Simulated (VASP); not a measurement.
A run of VASP 6.6.1 is set up as follows.

Contents of INCAR:

```
SYSTEM = Rh
PREC = Accurate ; ENCUT = 520
EDIFF = 1E-6 ; ISMEAR = 1
SIGMA = 0.1 ; LREAL = .FALSE.
LASPH = .TRUE. ; NELM = 120
ALGO = Normal ; ISIF = 3
LWAVE = .FALSE. ; LCHARG = .FALSE.
GGA = PE ; IBRION = 2
NSW = 90 ; EDIFFG = -0.01
LATTICE_CONSTRAINTS = .FALSE. .FALSE. .TRUE. ; KPAR = 4
```

Contents of KPOINTS:

```
Automatic mesh
0
G
  20 20 3
  0 0 0
```

Contents of POSCAR:

```
Rh
1.0
    2.7076391100      0.0000000000      0.0000000000
   -1.3538195600      2.3448842800      0.0000000000
    0.0000000000      0.0000000000     26.5293329800
Rh
12
Direct
    0.0000000000      0.0000000000      0.0000000000
    0.3333330000      0.6666670000      0.0833333500
    0.6666670000      0.3333330000      0.1666666900
    0.0000000000      0.0000000000      0.2500000400
    0.3333330000      0.6666670000      0.3333333800
    0.6666670000      0.3333330000      0.4166667300
    0.0000000000      0.0000000000      0.5000000800
    0.6666670000      0.3333330000      0.5833334200
    0.3333330000      0.6666670000      0.6666667700
    0.0000000000      0.0000000000      0.7500001100
    0.6666670000      0.3333330000      0.8333334600
    0.3333330000      0.6666670000      0.9166668100
```

Potentials or basis: VASP PAW PBE potentials, release 64 (Rh_pv).

The run is started by

```bash
$ cat potpaw_PBE.64/Rh_pv/POTCAR > POTCAR
$ mpirun -np 4 vasp_std > vasp.out
```

(1) Predict the space group after relaxing (to 0.05 Å).

(2) Estimate the relaxed volume.

(3) Predict the relaxed cell.

(4) Estimate the band gap on the k mesh.

## Answers

(1) P6_3/mmc (No. 194).

(2) 14.05 Å³/atom.

(3) a = 2.708 Å, b = 2.708 Å, c = 26.549 Å, α = 90.00°, β = 90.00°, γ = 120.00°.

(4) none (metal or under the smearing width).

Cost: the PBE cell relaxation behind this (12 atoms in its input) needed 28 min (wall time) on 4 MPI ranks of Intel Xeon Platinum 8375C (Ice Lake). The host was shared, so the time is rough.
